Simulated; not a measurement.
The cell was built from the zincblende type and relaxed in the same program, and has space group F-43m; it needn't be a known or the stable phase.

An input for TiAs and the output that it gave: DFT, PBE, all-electron PAW with datasets made for the crystal, scalar-relativistic.

```yaml
crystal:
  lattice:
    - [0.0, 2.8812997024, 2.8812997024]
    - [2.8812997024, 0.0, 2.8812997024]
    - [2.8812997024, 2.8812997024, 0.0]
  atoms:
    - { symbol: Ti, position: [0.0, 0.0, 0.0] }
    - { symbol: As, position: [0.25, 0.25, 0.25] }
kpoints:
  mp_grid: { grid: [12, 12, 12] }
  band_path:
    path:
      - [0.0, 0.0, 0.0]
      - [-0.5, -0.5, 0.0]
      - [-0.375, -0.375, 0.25]
      - [-0.375, 0.0, 0.375]
      - [0.0, 0.0, 0.0]
      - [0.0, 0.0, 0.5]
      - [-0.5, -0.25, 0.25]
      - [-0.5, -0.5, 0.0]
    npoints: 8
scf:
  occupations: { method: fermi_dirac, width: 0.03 }
hamiltonian:
  xc: pbe
  pseudopotentials: { kind: all_electron, datasets: crystal }
output:
  forces: true
  stress: true
  eigenvalues: true
  efg: { contact_densities: true }
```

What the program printed:

```
hamiltonian.pseudopotentials.datasets: crystal makes datasets for this crystal and solves the spheres of its atoms anew in each pass: cutoff 320.0 eV, the density's 1280.0 eV; for an error of 0.50 meV an atom under PBE, 1.0 meV for the cell; an energy difference from a run of another recipe may be off by several times the error for the cell, under r2SCAN by more, where some 0.1 meV an atom stays at smaller errors; Ti in spheres of 1.180 Å, 12 of its electrons in bands; As in spheres of 1.312 Å, 15 of its electrons in bands
band count auto-derived: 20 (N_el = 27.0; filled up to band 14; 18 by the electrons, moments and atoms)
Engine: dft
Pseudopotentials: kind: all_electron
Pseudopotential: Ti, paw, valence charge 12, recommended cutoff 320 eV (normal), Koelling and Harmon's equation, gaussian nucleus
Pseudopotential: As, paw, valence charge 15, recommended cutoff 320 eV (normal), Koelling and Harmon's equation, gaussian nucleus
Functional definition: PBE
  parameter kappa = 0.804
  parameter beta = 0.06672455060314922
  exchange = pbe_x(kappa = kappa, mu = beta*pi^2/3)
  correlation = pbe_c(beta = beta)
Crystal: 2 atoms, lattice volume = 47.840 Å³
Basis set: ecut = 320 eV, 609 PW (Γ), exchange–correlation on 48×48×48 points (8 copies of the dense FFT grid, shifted against one another)
Bands: 20, of which v1, the nominal top of the filled ones, is band 14 counted from 1 (13 counted from 0)
Symmetry: 24 space group operations
Space group: F-43m (ITA 216), of the structure as read, at distance tolerance 3.6e-5 Å
k-points: 72 of 1728 (time reversal used)
Non-local potential: Ti, projectors of the file, l = 0: 2, l = 1: 2, l = 2: 2
Non-local potential: As, projectors of the file, l = 0: 1, l = 1: 1, l = 2: 2
PAW form: soft (Blöchl's): semilocal exchange-correlation on the pseudo side does not see the compensation charge
PAW one-centre angular grid: Ti, 590 points (default); XC on its mesh's 1901 points in the sphere
PAW one-centre angular grid: As, 590 points (default); XC on its mesh's 1893 points in the sphere
Initial density: superposition of atomic densities (neutral atoms: chi_scale 0, normalization atom)
Initial wavefunctions: pseudopotential atomic-orbital guess
Functional: x = pbe(κ = 0.804, μ = 0.2195149727645171), c = pbe(β = 0.06672455060314922)
iter 1 solved again at ethr=6.87e-3 eV; its pass at ethr=1.00e-1 eV (dr2=1.85e0 eV) is discarded
SCF iter   1: F=—  HF=-84758.130798 eV  |F-HF|=—  |Δ(HF+E_count)|=         —  Δρ=5.27e-2  dr2=1.76e0  ethr=6.87e-3  ⟨swp⟩=3.0  Hψ=7259  notcnv=0
preconditioner: auto → Kerker (q_TF=auto, 2.480 Å⁻¹)  [metal: Δε(μ)=0.007 eV  Ē_g=7.720 eV  σ=0.030 eV  W_gap=0.06  n_scr=14 (ndim 8)  ℏωp=16.1 eV  f_vac=0.000  D(μ)=1.97/eV (n_scr^D=14)]
SCF iter   2: F=—  HF=-84757.862182 eV  |F-HF|=—  |Δ(HF+E_count)|=   2.69e-1  Δρ=2.33e-2  dr2=2.60e-1  ethr=6.53e-3  ⟨swp⟩=3.1  Hψ=3283  notcnv=0  defer=1
SCF iter   3: F=—  HF=-84757.845859 eV  |F-HF|=—  |Δ(HF+E_count)|=   1.63e-2  Δρ=1.40e-2  dr2=1.14e-1  ethr=9.64e-4  ⟨swp⟩=2.4  Hψ=2911  notcnv=0  defer=8
SCF iter   4: F=—  HF=-84757.835507 eV  |F-HF|=—  |Δ(HF+E_count)|=   1.04e-2  Δρ=4.56e-3  dr2=1.75e-2  ethr=4.21e-4  ⟨swp⟩=3.2  Hψ=3802  notcnv=0  defer=7
SCF iter   5: F=—  HF=-84757.835806 eV  |F-HF|=—  |Δ(HF+E_count)|=   2.99e-4  Δρ=3.75e-3  dr2=7.38e-3  ethr=6.48e-5  ⟨swp⟩=3.4  Hψ=3638  notcnv=0  defer=2
iter 6 solved again at ethr=7.78e-7 eV; its pass at ethr=2.73e-5 eV (dr2=2.10e-4 eV) is discarded
SCF iter   6: F=—  HF=-84757.835211 eV  |F-HF|=—  |Δ(HF+E_count)|=   5.95e-4  Δρ=5.50e-4  dr2=2.09e-4  ethr=7.78e-7  ⟨swp⟩=3.0  Hψ=6737  notcnv=0  defer=1
SCF iter   7: F=—  HF=-84757.835359 eV  |F-HF|=—  |Δ(HF+E_count)|=   1.48e-4  Δρ=4.56e-4  dr2=9.52e-5  ethr=7.75e-7  ⟨swp⟩=3.0  Hψ=2783  notcnv=0  defer=1
SCF iter   8: F=—  HF=-84757.835385 eV  |F-HF|=—  |Δ(HF+E_count)|=   2.66e-5  Δρ=1.74e-4  dr2=2.08e-5  ethr=3.53e-7  ⟨swp⟩=3.0  Hψ=2935  notcnv=0  defer=1
SCF iter   9: F=—  HF=-84757.835386 eV  |F-HF|=—  |Δ(HF+E_count)|=   1.03e-6  Δρ=4.24e-5  dr2=7.98e-7  ethr=7.70e-8  ⟨swp⟩=3.1  Hψ=2632  notcnv=0  defer=1
SCF iter  10: F=—  HF=-84757.835386 eV  |F-HF|=—  |Δ(HF+E_count)|=   6.93e-8  Δρ=2.14e-5  dr2=2.59e-7  ethr=2.96e-9  ⟨swp⟩=3.0  Hψ=2605  notcnv=0  defer=1
SCF iter  11: F=-84757.835386 eV  HF=-84757.835386 eV  |F-HF|=1.59e-8  |Δ(HF+E_count)|=   5.34e-9  Δρ=6.26e-6  dr2=2.53e-8  ethr=9.60e-10  ⟨swp⟩=3.0  Hψ=2659  notcnv=0  defer=1
SCF 1 converged in 11 iterations: F = -84757.835386 eV  dr2 = 2.53e-8
  Residual-converged pass: ⟨swp⟩=3.9  Hψ=3162  notcnv=0  max |occ|·‖R‖ = 5.3e-6 eV (tolerance 5.3e-6 eV)  dr2=2.61e-8  dr2_onsite=5.74e-9  max |Δocc| = 1.1e-9
  greatest PAW one-centre occupation: 0.998 electrons in one spin orbital (limit 2), on the As atom at site 1 (counted from 0), in its partial waves of l = 2
NSCF: frozen V_eff on 57 k-points
SCF converged after 11 iterations
Free energy (F): -84757.835386 eV
Harris-Foulkes:  -84757.835386 eV  (|F-HF|=1.59e-8)
Internal energy: -84757.829185 eV  (E = F + TS)
E sigma→0 (E₀):  -84757.832285 eV
Entropy (-TS):   -0.006200 eV (-3.100 meV/atom)
Past the cutoff: the bands carry plane waves up to 1.75 times it, of which those up to 1.5 times it add -0.000399 eV an atom, each by itself; the spheres take 0.000239 eV an atom off the energy for waves past 1.75 times it
By the cutoff:   a pressure is off by up to 0.006 GPa (1.2 times the spheres' own share and the shells' term, over an atom's volume, and 0.004 GPa: a bound that held against runs at twice the plane waves)
Past the cutoffs: a stress includes 0.0020 GPa for waves and charges beyond them, in addition to the slope of what the spheres take
In the spheres:  the bands' charges fall short by 9.6e-7 e at most (sound up to 1e-3)
Fermi energy:    9.258225 eV
--- Per-component energies (eV) ---
  The terms above E_closure are by the made datasets' own strengths, without shells solved beside the bands.
--- Forces (eV/Å), atoms counted from 1 ---
  atom   1  Ti     0.00000000    -0.00000000     0.00000000
  atom   2  As    -0.00000000     0.00000000     0.00000000
  max |Σ_I F_I| component: 2.96e-16 eV/Å
--- Stress (GPa, compression-positive) ---
       -0.007078       0.000000      -0.000000
        0.000000      -0.007078      -0.000000
       -0.000000      -0.000000      -0.007078
  P = ⅓ Tr σ = -0.0071 GPa (-0.071 kbar)
--- PAW observables at the nuclei: V_zz in 10²¹ V/m², potentials from the cell's mean, atoms counted from 1 ---
  atom   1  Ti V_zz =    +0.000000   η = 0.0000   by run symmetry: forbidden
            electrostatic potential = -2525.534370 V   contact ρ = 56832.070468 e/Å³
  atom   2  As V_zz =    +0.000000   η = 0.0000   by run symmetry: forbidden
            electrostatic potential = -4514.595943 V   contact ρ = 235562.234844 e/Å³
--- Band table (eV; the first three rows and the last of 72) ---
  k-point 0: bands = ["-48.3575", "-25.7722", "-25.7722", "-25.7722", "-25.7248", "-25.7248", "-24.5805", "-24.5805", "-24.5805", "-2.2272", "6.7383", "6.7383", "6.7383", "9.6482", "9.6482", "12.1000", "13.7670", "13.7670"]
  k-point 1: bands = ["-48.3574", "-25.7716", "-25.7716", "-25.7701", "-25.7248", "-25.7248", "-24.5845", "-24.5813", "-24.5813", "-2.1740", "6.6000", "6.7617", "6.7617", "9.6294", "9.6294", "12.2002", "13.5487", "13.6583"]
  k-point 2: bands = ["-48.3571", "-25.7702", "-25.7702", "-25.7643", "-25.7249", "-25.7249", "-24.5956", "-24.5835", "-24.5835", "-2.0237", "6.2585", "6.8227", "6.8227", "9.5949", "9.5949", "12.0428", "13.3716", "13.3716"]
  k-point 71: bands = ["-48.3557", "-25.7569", "-25.7561", "-25.7369", "-25.7261", "-25.7253", "-24.6383", "-24.6091", "-24.6077", "-1.0078", "5.8567", "6.2257", "7.2798", "8.6712", "9.5608", "10.1222", "10.5807", "11.3722"]
```

Spin polarisation is left out, and whether a magnetic state lies lower isn't shown here.

Cost: the run behind this (2 atoms in its input) took 27 s of wall time on one thread (processor not recorded). The program was a development build.
